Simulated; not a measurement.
## LaS (rocksalt structure)

The computed numbers are results of PBE with spin–orbit coupling (two-component spinors) in a plane-wave PAW code at 420 eV, Γ-centred 10×10×10 mesh, 0.05 eV Gaussian smearing; PAW files: the program's generated set soft_2.

```
CELL_PARAMETERS angstrom
0.00000 2.93980 2.93980
2.93980 0.00000 2.93980
2.93980 2.93980 0.00000
ATOMIC_POSITIONS crystal
La 0.50000 0.50000 0.50000
S 0.00000 0.00000 0.00000
```

The start was a prototype's sites filled with these elements; the Crystallography Open Database holds the compound in this structure.

The cell is relaxed to zero pressure at this level.

Path: Γ–X–U | K–Γ–L–W–X, with Γ = (0.000, 0.000, 0.000), X = (0.500, 0.000, 0.500), U = (0.625, 0.250, 0.625), K = (0.375, 0.375, 0.750), L = (0.500, 0.500, 0.500), W = (0.500, 0.250, 0.750) in reciprocal vectors of the calculation's cell.

Problem. Is it a metal or an insulator, and if it has a gap, where are the band edges on this path?

Solution. A metal: bands cross the Fermi level.

Levels between -4 and 2 eV from the Fermi level at the path's named points:
```tsv
point	below E_F (eV)	above E_F (eV)
Γ	-3.42 -3.42 -3.26 -3.26 -3.26 -3.26	0.14 0.14 0.14 0.14 0.23 0.23 1.13 1.13 1.13 1.13 1.23 1.23 1.41 1.41 1.92 1.92 1.92 1.92 1.92 1.92
X	-3.81 -3.81 -3.42 -3.42 -3.27 -3.27 -1.87 -1.87	1.51 1.51 1.53 1.53 1.77 1.77 1.78 1.78 1.88 1.88
U and K	-3.81 -3.81 -0.52 -0.52	1.34 1.34 1.45 1.45 1.68 1.68 1.76 1.76 1.81 1.81 1.96 1.96
L		1.04 1.04 1.37 1.37 1.40 1.40 1.75 1.75 1.78 1.78 1.92 1.92 1.99 1.99
W	-3.92 -3.92 -3.71 -3.71	0.41 0.41 0.42 0.42 1.54 1.54 1.70 1.70 1.76 1.76 1.78 1.78 1.95 1.95
```

With 17 valence electrons in the calculation's cell and no magnetic order, the Kramers pairs of bands, two electrons each, can't all be full or empty: band theory demands a metal. (Only strong correlation, outside this picture, could make a Mott insulator of it.) A formal count (La³⁺, S²⁻) leaves 1 electron a formula unit beyond the anions' closed shells. It goes into the bands above the anion p states, which fits the metal found.

Run time: 6.3 s on 4 threads of AMD EPYC 9B45 (Zen 5) (shared host), peak memory 0.72 GiB.
